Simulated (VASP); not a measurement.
## A VASP 6.6.1 single-point calculation on Be2C

INCAR

```
GGA = PE
IBRION = -1
NELM = 95
NELMIN = 4
EDIFF = 1E-7
LCHARG = .FALSE.
LREAL = .FALSE.
ENCUT = 520
LASPH = .TRUE.
LWAVE = .FALSE.
ISIF = 2
NBANDS = 11
ISMEAR = -1
NSW = 0
MAGMOM = 1 -1 1
ISPIN = 2
PREC = Accurate
SIGMA = 0.02
```

KPOINTS

```
KPOINTS created by Atomic Simulation Environment
0
Gamma
10 10 10
0 0 0
```

POSCAR

```
C  Be
 1.0000000000000000
     0.0432097128000000    2.2036953512999999    2.2036953512999999
     2.2036953512999999    0.0432097128000000    2.2036953512999999
     2.2036953512999999    2.2036953512999999    0.0432097128000000
 C   Be
   1   2
Cartesian
  0.0000000000000000 -0.0000000000000000  0.0000000000000000
  1.1174091564443407  1.1174091564443407  1.1174091564443407
  3.3331912589556589  3.3331912589556585  3.3331912589556585
```

The recommended PBE PAW datasets give the neutral cell 8 valence electrons.

Command

```
mpirun -np 1 vasp_std
```

OSZICAR

```
N       E                     dE             d eps       ncg     rms          rms(c)
DAV:   1     0.388467814763E+01    0.38847E+01   -0.35925E+03  5104   0.616E+02
DAV:   2    -0.175164946578E+02   -0.21401E+02   -0.20025E+02  6793   0.119E+02
DAV:   3    -0.182761427578E+02   -0.75965E+00   -0.75650E+00  6750   0.175E+01
DAV:   4    -0.182798605740E+02   -0.37178E-02   -0.37170E-02  5891   0.141E+00
DAV:   5    -0.182798784488E+02   -0.17875E-04   -0.17875E-04  6656   0.871E-02    0.631E+00
DAV:   6    -0.174826430846E+02    0.79724E+00   -0.32242E+00  5374   0.868E+00    0.231E+00
DAV:   7    -0.174388250266E+02    0.43818E-01   -0.23245E-01  6088   0.344E+00    0.146E+00
DAV:   8    -0.174348209484E+02    0.40041E-02   -0.25767E-02  5316   0.184E+00    0.857E-01
DAV:   9    -0.174363083167E+02   -0.14874E-02   -0.82372E-03  5329   0.116E+00    0.273E-01
DAV:  10    -0.174356842320E+02    0.62408E-03   -0.80744E-04  6133   0.327E-01    0.102E-01
DAV:  11    -0.174356800622E+02    0.41698E-05   -0.17903E-04  6011   0.896E-02    0.358E-02
DAV:  12    -0.174356897703E+02   -0.97081E-05   -0.28231E-05  5515   0.390E-02    0.112E-02
DAV:  13    -0.174356909467E+02   -0.11765E-05   -0.58430E-06  5955   0.155E-02    0.345E-03
DAV:  14    -0.174356908643E+02    0.82418E-07   -0.32303E-07  5799   0.690E-03
   1 F= -.17435691E+02 E0= -.17435691E+02  d E =-.161667E-10  mag=    -0.0000
```

Standard output (part)

```
POSCAR found type information on POSCAR C Be
 POSCAR found :  2 types and       3 ions
 LDA part: xc-table for (Slater+PW92), standard interpolation
 POSCAR, INCAR and KPOINTS ok, starting setup
 WAVECAR not read
 entering main loop
```

It converged. Results: pressure -4.1 GPa; largest force 0.02 eV/Å; magnetic moment of the cell 0.00 μB.

On sound settings PBE gives a gap of 1.11 eV on its mesh and a pressure of -4.1 GPa for the intended cell.

The run took about 36 s on one core of a shared host (Intel Xeon Platinum 8488C) and held 0.17 GiB at most.
